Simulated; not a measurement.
## How far is this TaAlO₄ from the hull?

These are results of DFT PBE, scalar-relativistic, plane waves, PAW, not measurements. Settings: cutoff 420 eV, Γ-centred meshes spaced at most about 0.3 Å⁻¹ (2π included), Gaussian smearing. No spin polarisation.

Formation energies are uncorrected and refer to the elements' standard structures at the same level (O₂ as a molecule).

All energies are static (0 K, no zero-point motion). These runs have no spin–orbit coupling, which can matter for Ta.

The competitors are the elements and 15 reference phases of this chemical system (from databases or known types, among them Al11O18, Al2O, Al2O3, AlO2, Ta2Al, Ta2O3, Ta2O5, Ta4O), relaxed at the same level; some compounds that the Crystallography Open Database lists (AlO, Ta2O, Ta3O8) aren't among them, so the margin is a lower bound.

The candidate was reached from: a cell proposed by chemical analogy.

```
Ta Al O
1.0
     3.21821   -3.29541    0.00000
     3.21821    3.29541    0.00000
     0.00000    0.00000    3.00208
Ta Al O
1 1 4
Direct
  0.50000 0.50000 0.50000
  0.00000 0.00000 0.00000
  0.29988 0.70012 0.00000
  0.70012 0.29988 0.00000
  0.80833 0.80833 0.50000
  0.19167 0.19167 0.50000
```

Question: Where does it stand against these competitors?

Answer: Not the lowest form: another structure of the same formula lies lower. Its formation energy is -2.858 eV/atom. The lowest competing phase at this composition is this:

| phase | space group | source | share of atoms | ΔE_f (eV/atom) |
| --- | --- | --- | --- | --- |
| TaAlO4 | C2/m (No. 12) | COD | 1.0000 | -2.927 |

The candidate lies 69 meV/atom above this phase (68 meV/atom from unrounded values). Its margin to the true hull is at least that. The same end was reached from a Materials Project cell. It is metastable at best. Whether it is a true minimum wasn't tested by phonons.
